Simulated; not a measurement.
Input deck for the program, then the block of the output on the nuclei.

The cell is a diffraction structure from the COD, relaxed with PBE at fixed cell and then changed (z stretched by 2 %, ions relaxed).

```yaml
crystal:
  lattice:
    - [5.5769, 0.0, 0.0]
    - [0.0, 4.8986, 0.0]
    - [-2.8900489352, 0.0, 4.9690904108]
  atoms:
    - { symbol: W, position: [0.2304166798, 0.9933542117, 0.0144177777], spin: 2.0 }
    - { symbol: W, position: [0.7695833202, 0.4933542117, 0.4855822223], spin: 2.0 }
    - { symbol: W, position: [0.7695833202, 0.0066457883, 0.9855822223], spin: 2.0 }
    - { symbol: W, position: [0.2304166798, 0.5066457883, 0.5144177777], spin: 2.0 }
    - { symbol: O, position: [0.1134801971, 0.2199921286, 0.2350891361] }
    - { symbol: O, position: [0.8865198029, 0.7199921286, 0.2649108639] }
    - { symbol: O, position: [0.8865198029, 0.7800078714, 0.7649108639] }
    - { symbol: O, position: [0.1134801971, 0.2800078714, 0.7350891361] }
    - { symbol: O, position: [0.39062719, 0.6983192209, 0.2974874179] }
    - { symbol: O, position: [0.60937281, 0.1983192209, 0.2025125821] }
    - { symbol: O, position: [0.60937281, 0.3016807791, 0.7025125821] }
    - { symbol: O, position: [0.39062719, 0.8016807791, 0.7974874179] }
magnetization:
  spin_polarized: true
kpoints:
  mp_grid: { grid: [8, 8, 8] }
scf:
  occupations: { method: fermi_dirac, width: 0.05 }
hamiltonian:
  xc: pbe
  pseudopotentials: { kind: paw }
output:
  forces: true
  stress: true
  populations: true
  efg: { quadrupole_moments_barn: { O: -0.02558 }, contact_densities: true }
relax:
  f_tol: 0.02
  max_steps: 60
```

```sh
dft run input.yaml --threads 4 --pin off --max-ram 8192MiB --backend cpu --events-out ev --progress --plain --runs-dir out
```

The run relaxes the ions first, and the block belongs to the relaxed positions.

Of the output, the block on the nuclei alone is shown; the set-up, the SCF iterations, energies, forces and stress are cut. One atom of each set with nearly equal values is shown.

```
--- PAW observables at the nuclei: V_zz in 10²¹ V/m², potentials from the cell's mean, atoms counted from 1 ---
  atom   1  W  V_zz =    -9.024709   η = 0.4172   by run symmetry: allowed
            electrostatic potential = -14808.165213 V   contact ρ = 8821997.794180 e/Å³   contact ρ_s (e/Å³): all electrons -0.000001, valence +0.000003
  atom   5  O  V_zz =    +3.652441   η = 0.5387   by run symmetry: allowed   C_q = -2.2591 MHz
            electrostatic potential = -629.313866 V   contact ρ = 2156.637972 e/Å³   contact ρ_s (e/Å³): all electrons +0.000000, valence +0.000000
  atom   9  O  V_zz =    -3.032795   η = 0.8434   by run symmetry: allowed   C_q = +1.8758 MHz
            electrostatic potential = -629.656979 V   contact ρ = 2156.437878 e/Å³   contact ρ_s (e/Å³): all electrons +0.000000, valence +0.000000
```

The relaxation (4 steps) took 3.2 min of wall time (12 min of CPU time) and 2.7 GiB at its peak, on 4 threads of Intel Xeon Platinum 8259CL CPU @ 2.50GHz (Skylake/Cascade Lake) (x86_64; 16 cores open to the job, memory cap 8.0 GiB, no GPU), a shared host with a load of 0.5 a core.

With no gap above 0.1 eV, as in a metal, the gradients converge slowly in k; expect changes of a tenth or more on a denser mesh. Without spin–orbit coupling the gradients at and beside W can be off by some per cent, at some sites by more. The start moments die out, and the run ends without spin.
